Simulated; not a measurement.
Put In2SiS in P-6m2 (No. 187): In on 2i; Si on 1a; S on 1b.

All numbers below come from DFT PBE, scalar-relativistic, plane waves, PAW. Cutoff 420 eV, Γ-centred mesh, Gaussian smearing, no spin polarisation.

The zero of energy is the elements' standard structures at the same level; no fitted shifts are applied.

Q: Which cell and coordinates does it relax to?

A:

Space group P-6m2 (No. 187). a = 3.737 Å, b = 3.737 Å, c = 7.500 Å, α = 90.00°, β = 90.00°, γ = 120.00°
```csv
atom,site,symmetry,x,y,z
In,2i,3m.,0.6667,0.3333,0.7477
Si,1a,-6m2,0.0000,0.0000,0.0000
S,1b,-6m2,0.0000,0.0000,0.5000
```

In is surrounded by 3 S at 2.85 Å and 3 Si at 2.87 Å; Si is surrounded by 6 In at 2.87 Å; S is surrounded by 6 In at 2.85 Å. Another local minimum with the same sites may exist.

Q: Where does its energy lie, and is it a metal?

A: The formation energy is +0.09 eV/atom and the gap on the 12×12×6 mesh of the 4-atom cell is 0 eV (a metal). It can't be a ground state, since the elements alone are lower.

The last run used Gaussian smearing of 0.10 eV. The reference form of S is held partly by dispersion forces, which this level lacks. Symmetry constrained the relaxation, so the result can be a saddle point. Another cell of In2SiS relaxed alike, in P4/mmm, lies 131 meV/atom lower, so this cell isn't the stable form at this level.

Wall-clock times with 4 atoms in the input, where recorded: PBE single point, 2.2 s; PBE cell relaxation (4 runs), 14 to 79 s each. They ran on one thread of Arm Neoverse V2. Launch command: `dft run input.yaml --threads 1 --pin off --max-ram 2560MiB --backend cpu --events-out ev --progress --plain --runs-dir out`. Each time covers all that its run computed. The hosts were shared, and the program was a development build.
